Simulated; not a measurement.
# In: what the functional changes

Aim: hold the geometry of In and change the functional (LDA, PBEsol, r²SCAN), with LAPW and PAW, to see how pressure and electronic structure move.

Method: DFT, scalar-relativistic, functionals as named in each step.

1 further run of the same task is left out (set aside as unsound or not needed).

### Step 1. The system as given

It takes space group Fm-3m (No. 225, cubic). The conventional cell has a = 4.791 Å, b = 4.791 Å, c = 4.791 Å, α = 90.00°, β = 90.00°, γ = 90.00°. In (site symmetry m-3m) is surrounded by 12 In at 3.39 Å.

As a file:

```
In
1.0
     0.00000    2.39561    2.39561
     2.39561    0.00000    2.39561
     2.39561    2.39561    0.00000
In
1
Direct
  0.00000 0.00000 0.00000
```

### Step 2. LDA, LAPW

Input file input.yaml:

```yaml
crystal:
  lattice:
    - [0.0, 2.3956139017, 2.3956139017]
    - [2.3956139017, 0.0, 2.3956139017]
    - [2.3956139017, 2.3956139017, 0.0]
  atoms:
    - { symbol: In, position: [0.0, 0.0, 0.0] }
kpoints:
  mp_grid: { grid: [15, 15, 15] }
  band_path:
    path:
      - [0.0, 0.0, 0.0]
      - [0.5, 0.0, 0.5]
      - [0.625, 0.25, 0.625]
      - [0.375, 0.375, 0.75]
      - [0.0, 0.0, 0.0]
      - [0.5, 0.5, 0.5]
      - [0.5, 0.25, 0.75]
      - [0.5, 0.0, 0.5]
    npoints: 5
scf:
  occupations: { method: fermi_dirac, width: 0.05 }
hamiltonian:
  xc: lda
  pseudopotentials: { kind: all_electron, lapw: { basis_error: 0.0005 } }
output:
  forces: true
  stress: true
  eigenvalues: true
```

The log of the run (excerpt; [...] marks lines left out):

```text
LAPW: plane waves up to 6.771 Å⁻¹, error target 5.0e-4 eV per atom; small_component_spin mean_spin; In in spheres of 1.694 Å, 21 of its electrons in bands, Dirac shells []
[...]
Pseudopotentials: kind: all_electron
Pseudopotential: In, LAPW, valence charge 21, Koelling and Harmon's equation, gaussian nucleus
Functional definition: SPW92
[...]
Crystal: 1 atoms, lattice volume = 27.497 Å³
Basis set: ecut = 174.6746511841294 eV, 137 PW (Γ), exchange–correlation at level 2
Bands: 15, of which v1, the nominal top of the filled ones, is band 11 counted from 1 (10 counted from 0)
Symmetry: 48 space group operations
Space group: Fm-3m (ITA 225), of the structure as read, at distance tolerance 3.0e-5 Å
k-points: 120 of 3375
[...]
SCF iter   1: F=—  HF=-159905.445048 eV  |F-HF|=—  |Δ(HF+E_count)|=         —  Δρ=4.63e-3  dr2=4.06e-3  ethr=1.92e-5  ⟨swp⟩=3.7  Hψ=13155  notcnv=0
[...]
SCF iter   5: F=-159905.413931 eV  HF=-159905.413931 eV  |F-HF|=5.82e-10  |Δ(HF+E_count)|=   7.02e-7  Δρ=1.13e-5  dr2=3.83e-8  ethr=4.40e-8  ⟨swp⟩=2.0  Hψ=5106  notcnv=0
[...]
NSCF: frozen V_eff on 36 k-points
SCF converged after 5 iterations
Free energy (F): -159905.413931 eV
[...]
E sigma→0 (E₀):  -159905.411491 eV
Entropy (-TS):   -0.004880 eV (-4.880 meV/atom)
Fermi energy:    12.271665 eV
[...]
--- Forces (eV/Å), atoms counted from 1 ---
  atom   1  In     0.00000000     0.00000000     0.00000000
[...]
--- Stress (GPa, compression-positive) ---
       -4.080051      -0.000000      -0.000000
       -0.000000      -4.080051      -0.000000
       -0.000000      -0.000000      -4.080051
  P = ⅓ Tr σ = -4.0801 GPa (-40.801 kbar)
--- Band table (eV; the first three rows and the last of 120) ---
  k-point 0: bands = ["-102.6865", "-61.2748", "-61.2748", "-61.2748", "-2.1383", "-2.1383", "-2.1383", "-1.9854", "-1.9854", "3.0953", "22.3321", "22.3321", "22.3321", "23.8605", "25.9798"]
[...]
```

Run time: 3.7 s. Hardware: 1 thread, shared host.

This run gives: pressure -4.08 GPa; no gap.

### Step 3. LDA, PAW

Edit input.yaml of step 2 so:

```diff
@@ -24,3 +24,3 @@
   xc: lda
-  pseudopotentials: { kind: all_electron, lapw: { basis_error: 0.0005 } }
+  pseudopotentials: { kind: paw }
 output:
@@ -29 +29,2 @@
   eigenvalues: true
+  efg: { contact_densities: true }
```

The log of the run (excerpt; [...] marks lines left out):

```text
In: output.efg is read without spin–orbit coupling, which moves field gradients at and beside such atoms by some per cent and up to a factor of two; PAW files take it under magnetization.noncollinear and magnetization.spin_orbit
[...]
Pseudopotentials: kind: paw
Pseudopotential: In, paw, valence charge 13, recommended cutoff 420 eV (normal)
Functional definition: SPW92
[...]
Crystal: 1 atoms, lattice volume = 27.497 Å³
Basis set: ecut = 420 eV, 537 PW (Γ)
Bands: 11, of which v1, the nominal top of the filled ones, is band 7 counted from 1 (6 counted from 0)
Symmetry: 48 space group operations
Space group: Fm-3m (ITA 225), of the structure as read, at distance tolerance 3.0e-5 Å
k-points: 120 of 3375
[...]
SCF iter   1: F=—  HF=-5457.124697 eV  |F-HF|=—  |Δ(HF+E_count)|=         —  Δρ=6.71e-3  dr2=7.11e-3  ethr=1.77e-3  ⟨swp⟩=5.7  Hψ=8023  notcnv=0
[...]
NSCF: frozen V_eff on 36 k-points
SCF converged after 6 iterations
Free energy (F): -5457.120870 eV
[...]
E sigma→0 (E₀):  -5457.118428 eV
Entropy (-TS):   -0.004883 eV (-4.883 meV/atom)
Fermi energy:    9.144103 eV
[...]
--- Forces (eV/Å), atoms counted from 1 ---
  atom   1  In    -0.00000000     0.00000000     0.00000000
[...]
--- Stress (GPa, compression-positive) ---
       -4.089256       0.000000       0.000000
        0.000000      -4.089256       0.000000
        0.000000      -0.000000      -4.089256
  P = ⅓ Tr σ = -4.0893 GPa (-40.893 kbar)
--- PAW observables at the nuclei: V_zz in 10²¹ V/m², potentials from the cell's mean, atoms counted from 1 ---
  atom   1  In V_zz =    +0.000000   η = 0.0000   by run symmetry: forbidden
            electrostatic potential = -7939.152489 V   contact ρ = 1128542.671009 e/Å³
--- Band table (eV; the first three rows and the last of 120) ---
  k-point 0: bands = ["-5.2732", "-5.2732", "-5.2732", "-5.1207", "-5.1207", "-0.0314", "19.2050", "19.2050", "19.2050", "20.7399", "22.8508"]
[...]
```

Wall time 1.9 s (1 thread, shared host).

Result: pressure -4.09 GPa; no gap.

### Step 4. PBEsol, LAPW

Edit input.yaml of step 3 so:

```diff
@@ -23,4 +23,4 @@
 hamiltonian:
-  xc: lda
-  pseudopotentials: { kind: paw }
+  xc: pbesol
+  pseudopotentials: { kind: all_electron, lapw: { basis_error: 0.0005 } }
 output:
@@ -29,2 +29 @@
   eigenvalues: true
-  efg: { contact_densities: true }
```

The log of the run (excerpt; [...] marks lines left out):

```text
LAPW: plane waves up to 6.766 Å⁻¹, error target 5.0e-4 eV per atom; small_component_spin mean_spin; In in spheres of 1.694 Å, 21 of its electrons in bands, Dirac shells []
[...]
Pseudopotentials: kind: all_electron
Pseudopotential: In, LAPW, valence charge 21, Koelling and Harmon's equation, gaussian nucleus
Functional definition: PBEsol
[...]
Crystal: 1 atoms, lattice volume = 27.497 Å³
Basis set: ecut = 174.43518589409663 eV, 137 PW (Γ), exchange–correlation at level 2
Bands: 15, of which v1, the nominal top of the filled ones, is band 11 counted from 1 (10 counted from 0)
Symmetry: 48 space group operations
Space group: Fm-3m (ITA 225), of the structure as read, at distance tolerance 3.0e-5 Å
k-points: 120 of 3375
[...]
SCF iter   1: F=—  HF=-159973.572760 eV  |F-HF|=—  |Δ(HF+E_count)|=         —  Δρ=5.17e-3  dr2=5.08e-3  ethr=2.39e-5  ⟨swp⟩=3.6  Hψ=13090  notcnv=0
[...]
SCF iter   5: F=-159973.542522 eV  HF=-159973.542522 eV  |F-HF|=2.06e-8  |Δ(HF+E_count)|=   2.21e-6  Δρ=1.13e-5  dr2=3.56e-8  ethr=3.86e-8  ⟨swp⟩=2.0  Hψ=5105  notcnv=0
[...]
NSCF: frozen V_eff on 36 k-points
SCF converged after 5 iterations
Free energy (F): -159973.542522 eV
[...]
E sigma→0 (E₀):  -159973.539926 eV
Entropy (-TS):   -0.005192 eV (-5.192 meV/atom)
Fermi energy:    12.485201 eV
[...]
--- Forces (eV/Å), atoms counted from 1 ---
  atom   1  In     0.00000000     0.00000000     0.00000000
[...]
--- Stress (GPa, compression-positive) ---
       -2.679966      -0.000000      -0.000000
       -0.000000      -2.679966      -0.000000
       -0.000000      -0.000000      -2.679966
  P = ⅓ Tr σ = -2.6800 GPa (-26.800 kbar)
--- Band table (eV; the first three rows and the last of 120) ---
  k-point 0: bands = ["-102.6913", "-61.2086", "-61.2086", "-61.2086", "-1.9698", "-1.9698", "-1.9698", "-1.8184", "-1.8184", "3.3079", "22.6385", "22.6385", "22.6385", "23.9340", "26.1056"]
[...]
```

Wall time 3.7 s (1 thread, shared host).

In short: pressure -2.68 GPa; no gap.

### Step 5. PBEsol, PAW

Edit input.yaml of step 4 so:

```diff
@@ -24,3 +24,3 @@
   xc: pbesol
-  pseudopotentials: { kind: all_electron, lapw: { basis_error: 0.0005 } }
+  pseudopotentials: { kind: paw }
 output:
@@ -29 +29,2 @@
   eigenvalues: true
+  efg: { contact_densities: true }
```

The log of the run (excerpt; [...] marks lines left out):

```text
In: output.efg is read without spin–orbit coupling, which moves field gradients at and beside such atoms by some per cent and up to a factor of two; PAW files take it under magnetization.noncollinear and magnetization.spin_orbit
[...]
Pseudopotentials: kind: paw
Pseudopotential: In, paw, valence charge 13, recommended cutoff 420 eV (normal)
Functional definition: PBEsol
[...]
Crystal: 1 atoms, lattice volume = 27.497 Å³
Basis set: ecut = 420 eV, 537 PW (Γ), exchange–correlation on 48×48×48 points (8 copies of the dense FFT grid, shifted against one another)
Bands: 11, of which v1, the nominal top of the filled ones, is band 7 counted from 1 (6 counted from 0)
Symmetry: 48 space group operations
Space group: Fm-3m (ITA 225), of the structure as read, at distance tolerance 3.0e-5 Å
k-points: 120 of 3375
[...]
NSCF: frozen V_eff on 36 k-points
SCF converged after 6 iterations
Free energy (F): -5525.390590 eV
[...]
E sigma→0 (E₀):  -5525.387994 eV
Entropy (-TS):   -0.005192 eV (-5.192 meV/atom)
Fermi energy:    9.358849 eV
[...]
--- Forces (eV/Å), atoms counted from 1 ---
  atom   1  In    -0.00000000    -0.00000000     0.00000000
[...]
--- Stress (GPa, compression-positive) ---
       -2.684791      -0.000000      -0.000000
       -0.000000      -2.684791      -0.000000
       -0.000000       0.000000      -2.684791
  P = ⅓ Tr σ = -2.6848 GPa (-26.848 kbar)
--- PAW observables at the nuclei: V_zz in 10²¹ V/m², potentials from the cell's mean, atoms counted from 1 ---
  atom   1  In V_zz =    -0.000000   η = 0.0000   by run symmetry: forbidden
            electrostatic potential = -7939.304317 V   contact ρ = 1131428.814545 e/Å³
--- Band table (eV; the first three rows and the last of 120) ---
  k-point 0: bands = ["-5.0983", "-5.0983", "-5.0983", "-4.9470", "-4.9470", "0.1819", "19.5123", "19.5123", "19.5123", "20.8130", "22.9771"]
[...]
```

Wall time 1.9 s (1 thread, shared host).

In short: pressure -2.68 GPa; no gap.

### Step 6. r²SCAN, LAPW

Edit input.yaml of step 5 so:

```diff
@@ -23,4 +23,4 @@
 hamiltonian:
-  xc: pbesol
-  pseudopotentials: { kind: paw }
+  xc: r2scan
+  pseudopotentials: { kind: all_electron, lapw: { basis_error: 0.0005 } }
 output:
@@ -29,2 +29 @@
   eigenvalues: true
-  efg: { contact_densities: true }
```

The log of the run (excerpt; [...] marks lines left out):

```text
LAPW: plane waves up to 6.764 Å⁻¹, error target 5.0e-4 eV per atom; small_component_spin mean_spin; In in spheres of 1.694 Å, 21 of its electrons in bands, Dirac shells []
[...]
Pseudopotentials: kind: all_electron
Pseudopotential: In, LAPW, valence charge 21, Koelling and Harmon's equation, gaussian nucleus
Functional definition: r2SCAN
[...]
Crystal: 1 atoms, lattice volume = 27.497 Å³
Basis set: ecut = 174.3148635373482 eV, 137 PW (Γ), exchange–correlation at level 3
Bands: 15, of which v1, the nominal top of the filled ones, is band 11 counted from 1 (10 counted from 0)
Symmetry: 48 space group operations
Space group: Fm-3m (ITA 225), of the structure as read, at distance tolerance 3.0e-5 Å
k-points: 120 of 3375
[...]
SCF iter   1: F=—  HF=-160068.289856 eV  |F-HF|=—  |Δ(HF+E_count)|=         —  Δρ=4.63e-3  dr2=4.11e-3  dr2_τ=7.42e-3  ethr=1.94e-5  ⟨swp⟩=3.9  Hψ=13234  notcnv=0
[...]
SCF iter   6: F=-160068.303497 eV  HF=-160068.303497 eV  |F-HF|=3.87e-8  |Δ(HF+E_count)|=   2.74e-6  Δρ=3.83e-6  dr2=2.66e-9  dr2_τ=4.65e-10  ethr=1.92e-9  ⟨swp⟩=3.0  Hψ=5461  notcnv=0
[...]
NSCF: frozen V_eff on 36 k-points
SCF converged after 6 iterations
Free energy (F): -160068.303497 eV
[...]
E sigma→0 (E₀):  -160068.300918 eV
Entropy (-TS):   -0.005157 eV (-5.157 meV/atom)
Fermi energy:    12.635524 eV
[...]
--- Forces (eV/Å), atoms counted from 1 ---
  atom   1  In    -0.00000000     0.00000000    -0.00000000
[...]
--- Stress (GPa, compression-positive) ---
       -1.730006       0.000000      -0.000000
        0.000000      -1.730006      -0.000000
       -0.000000      -0.000000      -1.730006
  P = ⅓ Tr σ = -1.7300 GPa (-17.300 kbar)
--- Band table (eV; the first three rows and the last of 120) ---
  k-point 0: bands = ["-106.1028", "-63.6039", "-63.6039", "-63.6039", "-2.5742", "-2.5742", "-2.5742", "-2.4203", "-2.4203", "2.9754", "23.3916", "23.3916", "23.3916", "24.6342", "26.8221"]
[...]
```

Run time: 4.9 s. Hardware: 1 thread, shared host.

This run gives: pressure -1.73 GPa; no gap.

### Step 7. r²SCAN, PAW

Edit input.yaml of step 6 so:

```diff
@@ -24,3 +24,3 @@
   xc: r2scan
-  pseudopotentials: { kind: all_electron, lapw: { basis_error: 0.0005 } }
+  pseudopotentials: { kind: paw }
 output:
@@ -29 +29,2 @@
   eigenvalues: true
+  efg: { contact_densities: true }
```

The log of the run (excerpt; [...] marks lines left out):

```text
In: output.efg is read without spin–orbit coupling, which moves field gradients at and beside such atoms by some per cent and up to a factor of two; PAW files take it under magnetization.noncollinear and magnetization.spin_orbit
[...]
Pseudopotentials: kind: paw
Pseudopotential: In, paw, valence charge 13, recommended cutoff 500 eV (meta_gga)
Functional definition: r2SCAN
[...]
Crystal: 1 atoms, lattice volume = 27.497 Å³
Basis set: ecut = 500 eV, 725 PW (Γ), exchange–correlation on 100×100×100 points (64 copies of the dense FFT grid, shifted against one another)
Bands: 11, of which v1, the nominal top of the filled ones, is band 7 counted from 1 (6 counted from 0)
Symmetry: 48 space group operations
Space group: Fm-3m (ITA 225), of the structure as read, at distance tolerance 3.0e-5 Å
k-points: 120 of 3375
[...]
NSCF: frozen V_eff on 36 k-points
SCF converged after 6 iterations
Free energy (F): -5611.812000 eV
[...]
E sigma→0 (E₀):  -5611.809421 eV
Entropy (-TS):   -0.005158 eV (-5.158 meV/atom)
Fermi energy:    9.504879 eV
[...]
--- Forces (eV/Å), atoms counted from 1 ---
  atom   1  In    -0.00000000     0.00000000     0.00000000
[...]
--- Stress (GPa, compression-positive) ---
       -1.731709       0.000000       0.000000
        0.000000      -1.731709       0.000000
        0.000000      -0.000000      -1.731709
  P = ⅓ Tr σ = -1.7317 GPa (-17.317 kbar)
--- PAW observables at the nuclei: V_zz in 10²¹ V/m², potentials from the cell's mean, atoms counted from 1 ---
  atom   1  In V_zz =    +0.000000   η = 0.0000   by run symmetry: forbidden
            electrostatic potential = -7939.995119 V   contact ρ = 1132347.345964 e/Å³
--- Band table (eV; the first three rows and the last of 120) ---
  k-point 0: bands = ["-5.6969", "-5.6969", "-5.6969", "-5.5426", "-5.5426", "-0.1562", "20.2591", "20.2591", "20.2591", "21.5057", "23.6970"]
[...]
```

Run time: 3.4 s. Hardware: 1 thread, shared host.

In short: pressure -1.73 GPa; no gap.

### Step 8. Functionals side by side

```
         run  pressure (GPa)  SCF cycles, all passes   time
   LDA, LAPW           -4.08                       5  3.7 s
    LDA, PAW           -4.09                       6  1.9 s
PBEsol, LAPW           -2.68                       5  3.7 s
 PBEsol, PAW           -2.68                       6  1.9 s
r²SCAN, LAPW           -1.73                       6  4.9 s
 r²SCAN, PAW           -1.73                       6  3.4 s
```

### Step 9. Outcome

| quantity | value |
| --- | --- |
| pressure, LDA (LAPW) | -4.08 GPa |
| pressure, PBEsol (LAPW) | -2.68 GPa |
| pressure, r²SCAN (LAPW) | -1.73 GPa |

In words: LAPW pressures run LDA (-4.1 GPa) < PBEsol (-2.7 GPa) < r²SCAN (-1.7 GPa); a lower pressure means a smaller equilibrium volume. Over the pairs set side by side here (LDA, PBEsol, r²SCAN), PAW stays within 0.01 GPa of LAPW.
